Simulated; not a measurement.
All numbers below come from DFT PBE, scalar-relativistic, plane waves, PAW. All cells share a 420 eV cutoff and Γ-centred k meshes spaced about 0.3 Å⁻¹ or finer (0.25 for metals, 2π included). No spin polarisation in the final relaxations.

Each of these unrelaxed guesses is relaxed in cell and atoms within its symmetry. A guess keeps its type if space group and coordination stay and the shape of the cell changes little (axis ratios within about 15 %, angles within 6°); the volume may change.

1. BeCd2Te3

```cif
data_structure
_symmetry_space_group_name_H-M 'I-4m2'
_symmetry_Int_Tables_number 119
_cell_length_a 4.3900
_cell_length_b 4.3900
_cell_length_c 18.6300
_cell_angle_alpha 90.000
_cell_angle_beta 90.000
_cell_angle_gamma 90.000
_cell_volume 359.04
loop_
_atom_site_label
_atom_site_type_symbol
_atom_site_symmetry_multiplicity
_atom_site_Wyckoff_symbol
_atom_site_fract_x
_atom_site_fract_y
_atom_site_fract_z
_atom_site_occupancy
Be1 Be 2 a 0.00000 0.00000 0.00000 1
Cd1 Cd 4 e 0.50000 0.50000 0.16670 1
Te1 Te 2 c 0.00000 0.50000 0.25000 1
Te2 Te 4 f 0.50000 0.00000 0.41670 1
```

2. AlGa3Sb2

```cif
data_structure
_symmetry_space_group_name_H-M 'Cmm2'
_symmetry_Int_Tables_number 35
_cell_length_a 6.1340
_cell_length_b 9.0861
_cell_length_c 4.5412
_cell_angle_alpha 90.000
_cell_angle_beta 90.000
_cell_angle_gamma 90.000
_cell_volume 253.10
loop_
_atom_site_label
_atom_site_type_symbol
_atom_site_symmetry_multiplicity
_atom_site_Wyckoff_symbol
_atom_site_fract_x
_atom_site_fract_y
_atom_site_fract_z
_atom_site_occupancy
Al1 Al 2 b 0.50000 0.00000 0.15942 1
Ga1 Ga 4 d 0.15777 0.00000 0.24064 1
Ga2 Ga 2 a 0.00000 0.00000 0.61851 1
Sb1 Sb 4 e 0.50000 0.24811 0.16564 1
```

Question: Which keep their type?

Answer: Guess 1 keeps its type.

```json
{"guess": "1", "kept": "yes", "start group": "I-4m2", "end group": "I-4m2", "V start (Å³/atom)": "29.9", "V end": "31.3", "b/a and c/a, end over start": "1.00, 1.04", "nearest neighbours start": "Be 4, Cd 4, Te 4", "nearest neighbours end": "Be 4, Cd 4, Te 4"}
{"guess": "2", "kept": "no", "start group": "Cmm2", "end group": "Cmm2", "V start (Å³/atom)": "21.1", "V end": "25.3", "b/a and c/a, end over start": "1.13, 1.06", "nearest neighbours start": "Al 4, Ga 2/3, Sb 3", "nearest neighbours end": "Al 6, Ga 6/8, Sb 6"}
```

Neighbours count within 15 % of an atom's shortest distance; end groups are read at 0.02 Å (0.05 Å in metals).

Spin–orbit coupling, which can matter for Sb and Te, is left out. Cells relaxed within their symmetry can be saddle points.

In counts of neighbours, a slash parts the counts of unlike sites.

Run times: 4 of the runs behind this (PBE cell relaxation; inputs of 6 atoms) took 54 s to 9.1 min of wall time each, on one thread of Arm Neoverse V2 or Intel Xeon 6975P-C (Granite Rapids). Launch command: `dft run input.yaml --threads 1 --pin off --max-ram 2560MiB --backend cpu --events-out ev --progress --plain --runs-dir out`. The hosts were shared with other jobs. The program was a development build.
